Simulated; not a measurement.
# MnPt: magnetic order and moments

One table from this session's results is given with a row withheld; the runs are named, their logs left out.

Program: an electronic-structure code. Level of theory: DFT PBE, scalar-relativistic, plane waves, PAW. These are calculated values, not measurements.

### Starting point

Symmetry: R-3m, No. 166, trigonal system. Conventional cell: a = 2.682 Å, b = 2.682 Å, c = 13.141 Å, α = 90.00°, β = 90.00°, γ = 120.00°. Mn (site symmetry -3m) is surrounded by 6 Pt at 2.68 Å and 6 Mn at 2.68 Å. Pt (site symmetry -3m) has 6 Mn at 2.68 Å and 6 Pt at 2.68 Å as nearest neighbours.

Structure file:

```cif
data_structure
_symmetry_space_group_name_H-M 'P 1'
_symmetry_Int_Tables_number 1
_cell_length_a 4.6460
_cell_length_b 4.6460
_cell_length_c 4.6460
_cell_angle_alpha 33.557
_cell_angle_beta 33.557
_cell_angle_gamma 33.557
_cell_volume 27.29
loop_
_atom_site_label
_atom_site_type_symbol
_atom_site_fract_x
_atom_site_fract_y
_atom_site_fract_z
_atom_site_occupancy
Mn1 Mn 0.00000 0.00000 0.00000 1
Pt1 Pt 0.50000 0.50000 0.50000 1
```

This is a hypothetical structure, made by putting the elements on a prototype's sites.

The first run:

(A quick probe on a coarse mesh, which set the mesh and smearing, is not shown.)

Input file input.yaml:

```yaml
crystal:
  lattice:
    - [1.8967235452, 1.8967235452, 3.7934470904]
    - [1.8967235452, 3.7934470904, 1.8967235452]
    - [3.7934470904, 1.8967235452, 1.8967235452]
  atoms:
    - { symbol: Mn, position: [0.0, 0.0, 0.0], spin: 3.54 }
    - { symbol: Pt, position: [0.5, 0.5, 0.5], spin: 0.26 }
basis:
  ecutwfc: 420
kpoints:
  mp_grid: { grid: [12, 12, 12] }
hamiltonian:
  xc: pbe
scf:
  occupations: { method: gaussian, width: 0.1 }
output:
  forces: true
  stress: true
  eigenvalues: true
  populations: true
magnetization:
  spin_polarized: true
relax:
  adjacent_minimum: "off"
  f_tol: 0.05
  max_steps: 80
  cell: { stress_tol: 0.5 }
```

Run with:

```bash
> dft run input.yaml --threads 1 --pin off --max-ram 2560MiB --backend cpu --events-out ev --progress --plain --runs-dir out
```

Among the steps run: Rough relaxation on the coarse mesh; Full relaxation; Magnetic start: no spin polarisation; Magnetic start: ferromagnetic; Magnetic start: large parallel starting moments; Start: antiferromagnetic, doubled cell, propagation vector (0, 0, 1/2); Start: antiferromagnetic, doubled cell, propagation vector (0, 1/2, 1/2); Start: antiferromagnetic, doubled cell, propagation vector (1/2, 1/2, 1/2); Magnetic start: small parallel starting moments.

One table of the session follows, with a row left open; its other results are not shown here.

It belongs to the step «Which state is lowest». 

```
                                                              start  energy above the lowest (meV/atom)  pressure (GPa)
    antiferromagnetic, doubled cell, propagation vector (0, 0, 1/2)                                0.00            -2.8
  antiferromagnetic, doubled cell, propagation vector (0, 1/2, 1/2)                                   ?               ?
antiferromagnetic, doubled cell, propagation vector (1/2, 1/2, 1/2)                                65.6            -1.1
                                                      ferromagnetic                                 108             0.0
                                    large parallel starting moments                                 108             0.0
                                    small parallel starting moments                                 108             0.0
                                                            no spin                                 531           -23.3
```

Estimate the missing values for antiferromagnetic, doubled cell, propagation vector (0, 1/2, 1/2).

As computed: energy above the lowest (meV/atom): 21.8; pressure (GPa): -2.5. In the column «energy above the lowest (meV/atom)» it lies between antiferromagnetic, doubled cell, propagation vector (0, 0, 1/2) (0.00) and antiferromagnetic, doubled cell, propagation vector (1/2, 1/2, 1/2) (65.6).

Wall time of the runs, where recorded: PBE single point (8 runs, 2 to 4 atoms), 1.6 to 73 s each; PBE cell relaxation (2 runs, 2 atoms), 36 s to 1.8 min each. They ran on one thread of AMD EPYC 9R45 (Zen 5). Each time covers all that its run computed. The hosts were shared, and the program was a development build.
